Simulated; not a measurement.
# NaF: a single-point run

Aim: a sound single-point run of NaF. The structure is shown as the input types it. The cell is built on a prototype (zincblende) and needn't be the phase found in nature.

Program: an electronic-structure code. Level of theory: density functional or hybrid calculation with the settings of its input, plane waves (as first typed). These are calculated values, not measurements.

3 further runs of the same task are left out: 3 that didn't finish.

### Step 1. Starting point

Symmetry: F-43m, No. 216, cubic system. Conventional cell: a = 5.063 Å, b = 5.063 Å, c = 5.063 Å, α = 90.00°, β = 90.00°, γ = 90.00°. Around Na (site symmetry -43m) lie 4 F at 2.19 Å. F (site symmetry -43m) is surrounded by 4 Na at 2.19 Å.

Coordinates:

```cif
data_structure
_symmetry_space_group_name_H-M 'P 1'
_symmetry_Int_Tables_number 1
_cell_length_a 3.5797
_cell_length_b 3.5797
_cell_length_c 3.5797
_cell_angle_alpha 60.000
_cell_angle_beta 60.000
_cell_angle_gamma 60.000
_cell_volume 32.44
loop_
_atom_site_label
_atom_site_type_symbol
_atom_site_fract_x
_atom_site_fract_y
_atom_site_fract_z
_atom_site_occupancy
Na1 Na 0.00000 0.00000 0.00000 1
F1 F 0.25000 0.25000 0.25000 1
```

### Step 2. Running it

Input file input.yaml:

```yaml
crystal:
  lattice:
    - [0.0, 2.5312613679, 2.5312613679]
    - [2.5312613679, 0.0, 2.5312613679]
    - [2.5312613679, 2.5312613679, 0.0]
  atoms:
    - { symbol: Na, position: [0.0, 0.0, 0.0] }
    - { symbol: F, position: [0.25, 0.25, 0.25] }
kpoints:
  mp_grid: { grid: [2, 4, 6] }
hamiltonian:
  xc: pbe
scf:
  occupations: { method: fixed }
  n_extra_bands: 4
output:
  forces: true
  stress: true
  eigenvalues: true
```

Run with:

```sh
$ dft run input.yaml --threads 4 --pin off --max-ram 3686MiB --backend cpu --events-out ev --progress --plain --runs-dir out
```

Q: Will this input give a usable result? If not, why, and what should change?

The program finished normally, with warnings (symmetry narrowed by mesh). Its log warns: «crystal.symmetry: narrowed to the stabiliser of the k-point mesh — unitary ops 24 → 2; excluded 22 operations that carry a point of the 2×4×6 mesh (shift [0, 0 ...»

Look at the input: kpoints.mp_grid.grid is [2, 4, 6]. Unequal divisions along equivalent axes break the crystal's symmetry in the sampling.

Run again and compare: set kpoints.mp_grid.grid to [6, 6, 6].

Of two timed runs behind this (inputs of 2 atoms), the shorter took 0.27 s of wall time and the longer 0.32 s, on 4 threads (processor not recorded). Among them: PBE single point, 0.27 s. The program was a development build.
